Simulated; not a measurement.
GePd:

```
Ge Pd
1.0
     3.17167    0.00000    0.00000
     0.00000    3.17167    0.00000
     0.00000    0.00000    3.17167
Ge Pd
1 1
Direct
  0.00000 0.00000 0.00000
  0.50000 0.50000 0.50000
```

The cell was built by a generator and needn't be a form met in nature.

Base run:

* Program: an electronic-structure code
* Functional: PBE
* Potentials or basis: built-in PAW
* Cutoff: 420 eV (not typed: the program's choice for these potentials)
* k mesh: 8 × 8 × 8
* Occupations: fermi-dirac, width 0.05 eV
* Spin: no spin polarisation
* Hubbard terms: Pd d U = 8 eV

Its results: band gap on the k mesh none (metal or under the smearing width); pressure 4.1 GPa.

Q: The run is repeated on the same cell with these changes: hubbard terms from Pd d U = 8 eV to Pd d U = 3 eV. What comes out?

A: Band gap on the k mesh none (metal or under the smearing width); pressure 1.1 GPa.

Caveats: U without spin polarisation on a metal has little footing; the U is typed as a test and isn't derived for this compound.

Of two timed runs behind this (PBE+U single point; inputs of 2 atoms), the shorter needed 1.2 s of wall time and the longer 1.3 s, on 2 threads of Arm Neoverse V2. The hosts were shared with other jobs. The program was a development build.
